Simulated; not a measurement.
The cell is Al3BAs4 as one 8-atom ordering (R3m) on the zincblende lattice; cell and atoms were relaxed with r2SCAN. Space group R3m (No. 160), trigonal; a = 3.869 Å, c = 38.296 Å in the conventional setting, 20.68 Å³ an atom. Around B lie 4 As at 2.08–2.33 Å; around Al lie 4 As at 2.41–2.46 Å; around Al lie 4 As at 2.41–2.44 Å; around As lie 3 B at 2.33 Å and 1 Al at 2.46 Å; around As lie 4 Al at 2.41–2.44 Å; around As lie 1 B at 2.08 Å and 3 Al at 2.41 Å.

4 runs of the program on this cell differ in the functional (and in the settings that go with it). Levels are in eV from each run's valence top; v1 is the last filled band, c1 the first empty one.

Run A, mean stress +1.9 GPa (compression positive):
```tsv
point	v2	v1	c1	c2
Γ	0.00	0.00	0.42	2.42
T	-0.09	-0.09	0.54	2.55
H₂	-2.14	-1.92	2.26	2.45
L	-1.42	-1.20	1.28	1.73
S₀	-2.14	-1.90	2.18	2.71
F	-1.27	-1.01	1.09	1.37
```

Run B, mean stress 0.0 GPa (compression positive):
```tsv
point	v2	v1	c1	c2
Γ	0.00	0.00	1.14	3.33
T	-0.09	-0.09	1.24	3.36
H₂	-2.30	-2.09	2.96	3.17
L	-1.57	-1.30	1.96	2.38
S₀	-2.31	-2.06	2.88	3.43
F	-1.37	-1.11	1.74	2.05
```

Run C, mean stress 0.0 GPa (compression positive):
```tsv
point	v2	v1	c1	c2
Γ	0.00	0.00	0.66	3.01
T	-0.09	-0.09	0.76	3.05
H₂	-2.22	-1.98	2.62	2.82
L	-1.49	-1.25	1.55	2.08
S₀	-2.22	-1.96	2.54	3.07
F	-1.32	-1.06	1.40	1.66
```

Run D, mean stress -0.1 GPa (compression positive):
```tsv
point	v2	v1	c1	c2
Γ	0.00	0.00	1.81	3.99
T	-0.09	-0.09	1.92	4.05
H₂	-2.33	-2.12	3.64	3.85
L	-1.60	-1.33	2.65	3.06
S₀	-2.34	-2.09	3.55	4.12
F	-1.38	-1.13	2.41	2.73
```

Problem. Match the runs to PBE, r2SCAN, HSE06, PBE0.

Solution. A is PBE, B is HSE06, C is r2SCAN, D is PBE0. In order of the gap: PBE 0.42, r2SCAN 0.66, HSE06 1.14, PBE0 1.81 eV.

Spin-unpolarised throughout. Whether this structure exists isn't addressed.

Spin-orbit coupling is left out.

The stress of a hybrid is loosely converged in these runs.

Wall-clock times with 8 atoms in the input: PBE band structure, 16 s; r2SCAN single point, 31 s; PBE relaxation, 68 s; r2SCAN relaxation, 1.8 min; HSE06 single point, 2.8 min; PBE0 single point, 2.9 min. They ran on 4 threads of Arm Neoverse V2. Launch command: `dft run input.yaml --threads 4 --pin off --max-ram 6451MiB --backend cpu --events-out ev --progress --plain --runs-dir out`. This isn't a like-for-like benchmark. The hosts were shared with other jobs. The program was a development build.
